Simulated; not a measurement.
Input

```yaml
crystal:
  lattice:
    - [14.0, 0.0, 0.0]
    - [0.0, 14.4, 0.0]
    - [0.0, 0.0, 14.8]
  atoms:
    - { symbol: C, position: [0.5, 0.5, 0.5], spin: 2.0 }
  symmetry: { detect: false, time_reversal: true }
hamiltonian:
  xc: blyp
  pseudopotentials:
    kind: paw
    paw:
      C: "pseudopotentials/C.paw"
basis:
  ecutwfc: 420
  fft_grid_basis: typed
kpoints:
  mp_grid: { grid: [1, 1, 1], shift: [0, 0, 0] }
magnetization:
  spin_polarized: true
scf:
  occupations: { method: fermi_dirac, width: 0.01 }
output:
  write_density: true
  write_potential: true
  elf: true
  volumetric_format: npy
```

Output

```
Engine: dft, aarch64-unknown-linux-gnu
Pseudopotentials: kind: paw
Pseudopotential: C, paw, valence charge 4, recommended cutoff 420 eV (normal) 
Functional definition: BLYP
  parameter beta = 0.0042
  parameter a = 0.04918
  parameter b = 0.132
  parameter c = 0.2533
  parameter d = 0.349
  exchange = b88_x(beta = beta)
  correlation = lyp_c(a = a, b = b, c = c, d = d)
Crystal: 1 atoms, lattice volume = 2983.680 Å³
Basis set: ecut = 420 eV, 58327 PW (Γ), exchange–correlation on 192×200×200 points (8 copies of the dense FFT grid, shifted against one another)
Bands: 7, of which v1, the nominal top of the filled ones, is band 2 counted from 1 (1 counted from 0)
Symmetry: 1 space group operations
k-points: 1
Non-local potential: C, projectors of the file, l = 0: 2, l = 1: 2, l = 2: 1
PAW form: soft (Blöchl's): semilocal exchange-correlation on the pseudo side does not see the compensation charge
PAW frozen core: C, regenerated for the run's functional, and the local potential with it (the file was generated under x = pbe(κ = 0.804, μ = 0.2195149727645171), c = pbe(β = 0.06672455060314922))
PAW one-centre angular grid: C, 110 points (default); XC on 64 Gauss nodes
Initial density: superposition of atomic densities (neutral atoms: chi_scale 0, normalization atom)
Starting moments: Σ|m| = 2 μB on 1 of 1 site
Initial wavefunctions: pseudopotential atomic-orbital guess
Functional: x = b88, c = lyp
iter 1 solved again at ethr=7.36e-4 eV; its pass at ethr=3.10e-3 eV (dr2=2.95e-2 eV) is discarded
SCF iter   1: F=—  HF=-244.291035 eV  |F-HF|=—  |Δ(HF+E_count)|=         —  Δρ=1.35e-3 (↑1.35e-3 ↓7.28e-4)  dr2=3.06e-2  dr2_m=2.54e-2  M=2.000 μB ∫|m|=2.001 μB  β_m=0.30  ethr=7.36e-4  ⟨swp⟩=1.0  Hψ=146  notcnv=0
spin=Collinear: Resta preconditioning applied to the charge; magnetization (m = ρ↑ − ρ↓) channel mixes plain (no charge-response kernel on spin).
SCF iter   2: F=—  HF=-244.295452 eV  |F-HF|=—  |Δ(HF+E_count)|=   4.42e-3  Δρ=8.26e-4 (↑8.26e-4 ↓5.15e-4)  dr2=6.84e-3  dr2_m=1.13e-2  M=2.000 μB ∫|m|=2.001 μB  β_m=1.00  ethr=7.36e-4  ⟨swp⟩=2.5  Hψ=22  notcnv=0
spin-set hold released at iteration 2 (site moments show no strong build): the magnetisation degrees of freedom join the quasi-Newton model from the next iteration; the mixer history was kept
...
SCF iter  40: F=-244.460826 eV  HF=-244.460826 eV  |F-HF|=4.16e-9  |Δ(HF+E_count)|=   1.49e-7  Δρ=7.47e-7 (↑7.47e-7 ↓8.96e-8)  dr2=7.44e-9  dr2_m=4.27e-9  M=2.000 μB ∫|m|=2.008 μB  ethr=2.02e-10  ⟨swp⟩=4.5  Hψ=66  notcnv=0
SCF 2 converged in 40 iterations: F = -244.460826 eV  dr2 = 7.44e-9
iteration 40: the least curvature of the free energy that was read at this close is 0.003 (0.186 in the run's own bands): near zero (its residual is 0.001), and the free energy falls along no way that was tried (none was if the reading's last walks met no value under 0.05)
The result is that of the SCF that stage 1 started: 0.15 eV lower in free energy than the state whose close was followed first; 16 iterations were spent on what was left
WARN: The output density's exchange-correlation potential varies sharply where the density is thin. Do not read a vacuum level from v_tot or v_xc, or from such a field of the output density. On a cell that repeats whose density bears no net charge and no dipole along the vacuum's axis use v_es (v_loc + v_h of the components); under efield.dipole_correction with no amplitude use v_es + v_field, which holds any external_charges[].barrier, or the levels of the report's work_function block, which leave it out; under a non-zero efield.amplitude the vacuum is tilted and has no level; on a cell that repeats and bears such a dipole with no correction it is tilted too, and efield.dipole_correction with no amplitude gives each side of its ramp a level where efield: is served; in a cell that repeats whose density bears a net charge (total_charge, or a fill off its count) it is curved and has none; of a slab under crystal.periodic whose density bears no net charge use v_es, which has a level on each side, short of where the two are joined; of another it falls or rises all the way out and has none; of a slab beside external_charges read slab_vacuum_level instead, which it has where they leave it neutral. The grid or the basis barely resolves most such structure, and the values can differ between equally converged runs; as a rule a tighter scf.convergence.dr2_threshold does not remove it. Where the density itself ripples (under the LDA too) a higher basis.ecutwfc lessens it. The files hold the spikes' plane waves up to the density's cutoff. Files: v_tot_of_output_density and the like, and their columns of v_z.tsv (output.write_potential); v_xc_of_output_density and the like, and their columns of v_comp_z.tsv (output.write_potential_components). Measured: with its Gaussian average of σ = 0.25 Å subtracted twice, the exchange-correlation potential is over 0.1 eV at 5378 of the grid points where the equally averaged density (valence and model cores) is under 1e-3 e/Å³, and 0.310 eV at the most among them, at an averaged density of 8.2e-5 e/Å³. The input density's (outcome.potential() and, of a run that writes arrays, v_tot and v_xc) is over 0.1 eV, so measured, at 5412 points of its own thin density, 0.313 eV at the most. See output.write_potential in the manual, Limitations
SCF converged after 40 iterations
Magnetization: 2.0000 μB (3.0000 up, 1.0000 down)
Absolute magnetization: 2.0080 μB (∫|ρ↑−ρ↓|, with the PAW one-centre terms)
Spin contamination: 0.0031 ħ² per cell (⟨S²⟩ above its minimum at these occupations)
Per-site moments (μB) at R_I (Å): [(1.9999974884922984, 5.775)]
Free energy (F): -244.460826 eV
Harris-Foulkes:  -244.460826 eV  (|F-HF|=4.16e-9)
Internal energy: -244.460826 eV  (E = F + TS)
E sigma→0 (E₀):  -244.460826 eV
Fermi energy:    -5.586668 eV
--- Per-component energies (eV) ---
  E_band       = -37.767780
  E_kinetic    = 74.322856
  E_local      = -283.013177  (includes V_loc(G=0)·N_el)
  E_nonlocal   = 30.244061
  E_hartree    = 98.793457
  E_xc         = -42.774722
  E_vxc        = -51.875984  (∫ρ·V_xc dr)
  E_paw        = -99.349104  (= ΣΔE_a)
  E_vpaw       = -5.032555  (= ΣTr[D̂ρ^β])
  E_aug_tail   = 0.000002  (compensation charges beyond the density's cutoff)
  E_ewald      = -22.685853
  E_core_change = 0.001654  (= ΣΔE_core)
  E_smearing   = -0.000000  (= −TS)
  E_closure    = -0.000000  (closes the sum)
  Σ components = -244.460826   (vs F -244.460826, Δ=0.00e0)
--- Band table (eV) ---
  k-point 0 ↑: bands = ["-14.1435", "-5.8927", "-5.8926", "-5.2876", "-0.2419", "0.4029", "0.5346"]
  k-point 0 ↓: bands = ["-11.8389", "-4.5286", "-3.2349", "-3.2348", "-0.1096", "0.5096", "0.6379"]
```

Launched by

```sh
dft run input.yaml --threads 4 --pin off --max-ram 8192MiB --backend cpu --events-out ev --progress --plain --runs-dir out
```

On 4 threads of Arm Neoverse V1 (shared host) this took about 80 s of wall time and 310 s of CPU time, with 1.6 GiB at the peak.
